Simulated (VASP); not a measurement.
Runs of VASP 6.6.1 on HoSe. It takes space group Pm-3m (No. 221, cubic). The conventional cell has a = 3.453 Å, b = 3.453 Å, c = 3.453 Å, α = 90.00°, β = 90.00°, γ = 90.00°. Around Ho (site symmetry m-3m) lie 8 Se at 2.99 Å. Se (site symmetry m-3m) has 8 Ho at 2.99 Å as nearest neighbours. The cell comes from a database or a generator and needn't be the stable form of this composition.

```tsv
level	gap on the mesh (eV)	pressure (GPa)	moment (μB)	relaxed volume (Å³/atom)
revPBE+D2	none	-0.1	3.49	23.34
revPBE+D3	none	-0.1	3.28	23.09
revPBE	none	0.0	(a)	(b)
revPBE+D3(BJ)	none	0.0	3.30	22.36
revPBE+D4	none	-0.1	3.28	23.10
revPBE+dDsC	none	-0.1	3.49	22.79
```

Alike in all rows: task relaxation of cell and atoms; potentials or basis VASP PAW PBE potentials, release 64 (Ho, Se); spin collinear, ferromagnetic start; cell relaxed; k mesh 6 × 6 × 6; cutoff (eV) 600; smearing fermi-dirac 0.05 eV.

Fill in the values left out.

(a) 3.50; (b) 24.22.

Caveats: the magnetic or orbital state may not be the lowest; the PAW data sets were made with another functional, which shifts forces and pressure a little; spin-orbit coupling is left out, which moves the levels of the heavy elements; without U or exact exchange the f levels are misplaced, which can close gaps and shift moments and volumes; pairwise dispersion overbinds metals, which lowers pressure and volume (some runs); atom-pairwise D2, TS and ULG terms overbind metals (some runs); the volume moved by over 15 % at a fixed basis, so the end points are rough (some runs).

A k mesh can miss the band edges, and the runs leave out spin-orbit coupling on Ho, Se.

A gap of «none» marks a metal or a gap under the smearing width.

Cost: 6 timed runs behind this (inputs of 2 atoms) needed 1.9 to 4.9 min of wall time each (median 3.2 min), on one MPI rank of Intel Xeon 6975P-C (Granite Rapids). Of these: revPBE+D3(BJ) cell relaxation, 1.9 min; revPBE+D2 cell relaxation, 2.8 min; revPBE+D3 cell relaxation, 3.4 min; revPBE cell relaxation, 4.5 min; revPBE+D4 cell relaxation, 4.9 min. Launch command: `mpirun -np 1 vasp_std > vasp.out`. This isn't a like-for-like benchmark. The hosts were shared, so the times are rough.
